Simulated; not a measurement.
Ag started on an Al site next to Al started in the widest void in zincblende AlP, 65 atoms, charge 0

These are results of DFT, PBEsol, PAW, plane waves, not measurements.

Command:

```sh
dft run in.yaml --threads 8 --pin off --max-ram 118750MiB --runs-dir r --events-out ev --progress --plain --backend cuda --devices 0,
```

The input less its lattice and atoms (starting moments on atoms near the defect: 1 μB in all):

```yaml
crystal:
  symmetry: { detect: false }
kpoints:
  mp_grid: { grid: [1, 1, 1], shift: [0.25, 0.25, 0.25] }
hamiltonian:
  xc: pbesol
magnetization:
  spin_polarized: true
scf:
  occupations: { method: fermi_dirac, width: 0.01 }
relax:
  f_tol: 0.03
  max_steps: 80
  escape_saddle: false
  adjacent_minimum: "off"
output:
  forces: true
  eigenvalues: true
  populations: true
```

Start:

```xyz
65
Lattice="10.9400 0.0000 0.0000 0.0000 10.9400 0.0000 0.0000 0.0000 10.9400" Properties=species:S:1:pos:R:3 pbc="T T T"
Al   10.9348    0.0012   10.8988
Al   10.9321   10.9317    5.4810
Al   10.9128    5.4431   10.9118
Al    0.0024    5.4823    5.4558
Al    5.4893    0.0301    0.0037
Al    5.4750   10.9211    5.4272
Al    5.4489    5.4473    0.0127
Al    2.7319    2.7573    0.0071
Al    2.7359    2.7209    5.4753
Al    2.7069    8.2217   10.9177
Al    2.7399    8.1725    5.4744
Al    8.2056    2.7004   10.9385
Al    8.2366    2.7559    5.4159
Al    8.2018    8.2258    0.0071
Al    8.2035    8.1957    5.4717
Al    2.7156   10.9375    2.7273
Al    2.7863   10.9283    8.1703
Al    2.7571    5.4584    2.7182
Al    2.7262    5.4747    8.2047
Al    8.2228    0.0042    2.7263
Al    8.2153   10.9295    8.2123
Al    8.1932    5.4887    2.7406
Al    8.1878    5.4492    8.1967
Al   10.9225    2.7036    2.7460
Al   10.9320    2.7690    8.2115
Al   10.9260    8.2049    2.7330
Al   10.9296    8.1655    8.1806
Al    5.4349    2.7128    2.7305
Al    5.4572    2.7086    8.2317
Al    5.4872    8.1856    2.7445
Al    5.4935    8.2269    8.1801
Al    4.1166    4.1243    4.0770
Ag    5.4792    5.4438    5.4647
P     1.3647    1.3772    1.3916
P     1.3977    1.3654    6.8026
P     1.3764    6.8154    1.3471
P     1.3674    6.8204    6.8660
P     6.8485    1.4244    1.3466
P     6.8191    1.3625    6.8420
P     6.8597    6.8377    1.3808
P     6.8182    6.8568    6.8618
P     4.0829    4.1144    1.3588
P     4.1323    4.1000    6.8369
P     4.0729    9.5760    1.3676
P     4.1036    9.6117    6.8290
P     9.5330    4.0815    1.3842
P     9.5538    4.0965    6.8468
P     9.5781    9.5744    1.3567
P     9.5714    9.5678    6.8341
P     4.0825    1.3569    4.0814
P     4.0996    1.3383    9.5820
P     4.0810    6.8384    4.0890
P     4.0816    6.7984    9.5543
P     9.5603    1.3735    4.0682
P     9.5941    1.3698    9.5996
P     9.5694    6.8513    4.0905
P     9.5754    6.8535    9.5982
P     1.3818    4.0971    4.1005
P     1.3756    4.1232    9.5518
P     1.4335    9.5708    4.0447
P     1.3662    9.6080    9.5386
P     6.8635    4.0704    4.1046
P     6.8412    4.0701    9.5705
P     6.8282    9.5815    4.0938
P     6.8193    9.5699    9.5408
```

Steps:

```tsv
step	energy less the first (eV)	largest force component (eV/Å)
start	0.000	2.349
1	-1.813	0.714
2	-2.124	0.455
3	-2.233	0.091
4	-2.241	0.101
5	-2.244	0.017
```

A structure on the way, about -2.12 eV from the start:

```
Al Ag P
1.0
    10.94000    0.00000    0.00000
     0.00000   10.94000    0.00000
     0.00000    0.00000   10.94000
Al Ag P
32 1 32
Cartesian
  10.9326 10.9310 10.9164
  10.9247 10.9197 5.4469
  10.9231 5.4448 10.9140
  10.9279 5.4695 5.4630
  5.4475 10.9278 10.9178
  5.4730 10.9199 5.4612
  5.4670 5.4668 10.9104
  2.7227 2.7262 10.9297
  2.6353 2.6297 5.5672
  2.7381 8.2115 10.9115
  2.7346 8.1679 5.4407
  8.2077 2.7360 10.9113
  8.1675 2.7373 5.4308
  8.2033 8.1987 10.9304
  8.2337 8.2299 5.4760
  2.7213 10.9256 2.7205
  2.7485 10.9070 8.2050
  2.6468 5.5566 2.6341
  2.7380 5.4467 8.1671
  8.2146 10.9158 2.7345
  8.2002 10.9317 8.1918
  8.1712 5.4435 2.7222
  8.2276 5.4793 8.2222
  10.9322 2.7171 2.7182
  10.9095 2.7448 8.2087
  10.9124 8.2086 2.7343
  10.9341 8.1929 8.1941
  5.5486 2.6371 2.6430
  5.4440 2.7309 8.1619
  5.4487 8.1693 2.7262
  5.4915 8.2362 8.2293
  4.2818 4.2916 4.2659
  5.6619 5.6433 5.6661
  1.3640 1.3605 1.3610
  1.2947 1.2933 6.8898
  1.2983 6.8817 1.2950
  1.3619 6.8300 6.8293
  6.8843 1.3048 1.2939
  6.8321 1.3588 6.8227
  6.8310 6.8276 1.3542
  7.0014 7.0054 6.9956
  4.1017 4.1053 1.3843
  4.0613 4.0615 6.7821
  4.1015 9.5682 1.3649
  4.0972 9.5552 6.8208
  9.5692 4.0967 1.3623
  9.5500 4.0941 6.8153
  9.5689 9.5685 1.3543
  9.5959 9.5895 6.8339
  4.0955 1.3915 4.0950
  4.1001 1.3705 9.5613
  4.0638 6.7934 4.0571
  4.0931 6.8229 9.5441
  9.5678 1.3703 4.0952
  9.5675 1.3599 9.5674
  9.5536 6.8211 4.0886
  9.5946 6.8378 9.5890
  1.4026 4.0962 4.0983
  1.3716 4.1015 9.5574
  1.3732 9.5670 4.0923
  1.3626 9.5666 9.5608
  6.7935 4.0646 4.0561
  6.8241 4.0894 9.5428
  6.8223 9.5535 4.0886
  6.8429 9.5936 9.5901
```

End:

```
Al Ag P
1.0
    10.94000    0.00000    0.00000
     0.00000   10.94000    0.00000
     0.00000    0.00000   10.94000
Al Ag P
32 1 32
Cartesian
  10.9304 10.9287 10.9244
  10.9328 10.9310 5.4428
  10.9323 5.4475 10.9263
  10.9075 5.4491 5.4449
  5.4493 10.9306 10.9266
  5.4509 10.9059 5.4449
  5.4509 5.4491 10.9015
  2.7242 2.7226 10.9213
  2.6285 2.6267 5.5208
  2.7367 8.2069 10.9021
  2.7115 8.1642 5.4493
  8.2085 2.7352 10.9017
  8.1663 2.7095 5.4493
  8.1967 8.1949 10.9193
  8.2499 8.2482 5.4571
  2.7245 10.9251 2.7182
  2.7363 10.9071 8.2022
  2.6281 5.5271 2.6222
  2.7111 5.4533 8.1606
  8.2083 10.9071 2.7300
  8.1967 10.9235 8.1905
  8.1666 5.4535 2.7051
  8.2487 5.4635 8.2425
  10.9270 2.7226 2.7182
  10.9082 2.7348 8.2022
  10.9086 8.2068 2.7300
  10.9256 8.1951 8.1906
  5.5282 2.6267 2.6221
  5.4552 2.7093 8.1606
  5.4555 8.1642 2.7055
  5.4639 8.2477 8.2430
  4.3736 4.3725 4.3663
  5.7775 5.7666 5.7790
  1.3604 1.3585 1.3545
  1.3062 1.3049 6.8788
  1.3060 6.8839 1.2994
  1.3338 6.8175 6.8133
  6.8855 1.3048 1.2995
  6.8194 1.3320 6.8134
  6.8194 6.8175 1.3276
  7.1142 7.1139 7.1070
  4.0969 4.0954 1.3756
  4.0445 4.0428 6.8010
  4.0979 9.5629 1.3577
  4.0847 9.5425 6.8131
  9.5650 4.0958 1.3573
  9.5438 4.0834 6.8133
  9.5637 9.5623 1.3512
  9.6054 9.6035 6.8251
  4.0971 1.3795 4.0904
  4.0975 1.3616 9.5593
  4.0462 6.8041 4.0400
  4.0849 6.8175 9.5379
  9.5650 1.3618 4.0914
  9.5638 1.3555 9.5577
  9.5445 6.8177 4.0785
  9.6050 6.8298 9.5988
  1.3814 4.0955 4.0905
  1.3633 4.0957 9.5591
  1.3638 9.5629 4.0916
  1.3574 9.5624 9.5576
  6.8067 4.0436 4.0390
  6.8193 4.0836 9.5375
  6.8193 9.5427 4.0785
  6.8314 9.6032 9.5990
```

Self-consistency was reached.

Time: 12 s of wall time on one NVIDIA GB300 with 8 processor threads, on a host shared with other runs; peak host memory 2 GiB.

(1) How much energy did the relaxation gain, and which atom moved most?

The moment started at 1 μB and ended at 1.0 μB; no other spin state is shown. The one k point has no symmetry partners, which can distort the end along one axis.

Answers

(1) 2.24 eV in 5 steps, from a start with small random displacements (neighbours that lie too close to an added atom are first pushed off); atom 33 (Ag) moved 0.54 Å, the median atom 0.05 Å (drift of the whole cell removed).
